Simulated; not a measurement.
# A Te vacancy in rocksalt SnTe, 63 atoms, charge +2

All numbers come from an electronic-structure code (PAW, plane waves, no spin–orbit coupling) at the single k point (¼, ¼, ¼) without its symmetry partners. The atoms were relaxed with PBEsol in a fixed cell; other functionals are single points on those atoms unless said otherwise. The valence top and gap of the host come from the perfect supercell at Γ, which can miss a band edge that doesn't fold there, PBEsol gap 0.17 eV, r²SCAN gap 0.02 eV. The charge correction uses an assumed dielectric constant of 400.

Cell: a = 12.569 Å, b = 12.569 Å, c = 12.569 Å, α = 90.00°, β = 90.00°, γ = 90.00°.

Nearest atoms after relaxation, from the placed atom (for vacancies from the middle of the vacant sites): Sn at 3.01 Å, Sn at 3.02 Å, Sn at 3.02 Å, Sn at 3.36 Å, Sn at 3.36 Å, Sn at 3.37 Å.

Chemical potentials μ are those of reference phases of the elements at zero temperature by the same functional (the usual solids, diamond for C, grey Sn, and the molecules H2, N2, O2, F2, Cl2, Br2 and S8).

| functional | E(defect) − E(host) − Σ nμ + q·E_VBM (eV) | monopole (eV) | alignment (eV) | formation energy at E_F = VBM (eV) | moment (μB) | wall time, shared host |
| --- | --- | --- | --- | --- | --- | --- |
| PBEsol | 2.54 | 0.02 | -0.44 | 2.12 | 0 (no spin) | 19 s on NVIDIA H100 (relaxation) |
| r²SCAN | 3.08 | 0.02 | -0.45 | 2.65 | 0 (no spin) | 9.2 s on NVIDIA H100 |

Task: How does the monopole term follow by hand for this cubic cell?

Result: q²·α·e²/(4πε₀)/(2εL) with the Madelung constant α = 2.837 and e²/4πε₀ = 14.40 eV·Å: 4 × 2.837 × 14.40 / (2 × 400 × 12.569) = 0.02 eV.

r²SCAN one-electron levels near the gap (the ten most localised at most), from the host's valence top, not corrected for the charge's images:

| level (eV) | spin | filling | atoms sharing it | element of the atom with most weight |
| --- | --- | --- | --- | --- |
| -0.28 | both | 0.00 | 29.7 | spread |

The charge may sit partly in a band of the host, at the cell's one k point and not at the band edge; then the formation energy is too high and the charge correction doesn't apply as it stands.

The runs had no spin polarisation though PBEsol leaves holes or close levels at the Fermi level; a state of higher spin may be lower.

All elements are taken at their own reference at once; growth conditions shift these energies, within the limits that competing phases set.

One k point and a cell of this size can leave errors of several tenths of an eV in such numbers.
